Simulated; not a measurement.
Method: DFT PBE, scalar-relativistic, plane waves, PAW. All cells share a 420 eV cutoff and Γ-centred k meshes spaced about 0.3 Å⁻¹ or finer (0.25 for metals, 2π included). These runs have no spin polarisation.

Temperature and zero-point effects are left out.

Two relaxed structures of Ti2GeS3:

A.

```yaml
crystal:
  lattice:
    - [3.33938, 0.00000, 0.00000]
    - [-1.66969, 2.89199, 0.00000]
    - [0.00000, 0.00000, 21.14925]
  atoms:
    - { symbol: Ti, position: [0.00000, 0.00000, 0.32577] }
    - { symbol: Ti, position: [0.00000, 0.00000, 0.17424] }
    - { symbol: Ti, position: [0.00000, 0.00000, 0.82576] }
    - { symbol: Ti, position: [0.00000, 0.00000, 0.67424] }
    - { symbol: Ge, position: [0.00000, 0.00000, 0.00000] }
    - { symbol: Ge, position: [0.00000, 0.00000, 0.50000] }
    - { symbol: S, position: [0.66667, 0.33333, 0.25000] }
    - { symbol: S, position: [0.33333, 0.66667, 0.10478] }
    - { symbol: S, position: [0.66667, 0.33333, 0.89522] }
    - { symbol: S, position: [0.66667, 0.33333, 0.60478] }
    - { symbol: S, position: [0.33333, 0.66667, 0.39522] }
    - { symbol: S, position: [0.33333, 0.66667, 0.75000] }
```

B.

```yaml
crystal:
  lattice:
    - [3.41409, 0.00000, 0.00000]
    - [-1.70704, 2.95669, 0.00000]
    - [0.00000, 0.00000, 10.70921]
  atoms:
    - { symbol: Ti, position: [0.66667, 0.33333, 0.62928] }
    - { symbol: Ti, position: [0.33333, 0.66667, 0.37073] }
    - { symbol: Ge, position: [0.00000, 0.00000, 0.00000] }
    - { symbol: S, position: [0.33333, 0.66667, 0.76837] }
    - { symbol: S, position: [0.66667, 0.33333, 0.23163] }
    - { symbol: S, position: [0.00000, 0.00000, 0.50000] }
```

Task: Which is lower in energy, and by how much?

Result: A is lower, by 74 meV/atom. A has space group P6_3/mmc (No. 194), 17.0 Å³/atom and no gap on its mesh; B has space group P-3m1 (No. 164), 18.0 Å³/atom and no gap. In A, Ti has 6 S at 2.42–2.51 Å, 7 Ti at 3.20–3.34 Å and 1 Ge at 3.68 Å; Ge has 6 S at 2.94 Å, 6 Ge at 3.34 Å and 2 Ti at 3.68 Å; around S on a site of symmetry -6m2 lie 6 Ti at 2.51 Å; 1 more site not described. In B, Ti is surrounded by 6 S at 2.41–2.47 Å; around Ge lie 6 S at 3.17 Å and 6 Ge at 3.41 Å (long contacts); S on a site of symmetry 3m is surrounded by 3 Ti at 2.47 Å and 3 Ge at 3.17 Å; 1 more site not described. Both come from trial cells of a structure search, whose lowest cell (P6_3/mmc, 18.1 Å³/atom) lies 63 meV/atom below the lower of the two.

Weakly bound directions are ill-defined at this level, which has no dispersion term (P6_3/mmc, P-3m1), and this can change margins and order among such cells. Trial moments fell under 0.15 μB along the way in P6_3/mmc and P-3m1; another start might hold them. With atoms moved at random, A (by 63 meV/atom) fell into a lower structure. B had no clear such test and can be a saddle point. Some types were kept out of the candidates beforehand, so the set may lack a known form.

Run times: 5 of the runs behind this (PBE cell relaxation; inputs of 6 to 12 atoms) took 33 s to 3.7 min of wall time each (median 1.9 min), on one thread of AMD EPYC 7R43 (Zen 3). Launch command: `dft run input.yaml --threads 1 --pin off --max-ram 2560MiB --backend cpu --events-out ev --progress --plain --runs-dir out`. The hosts were shared with other jobs. The program was a development build.
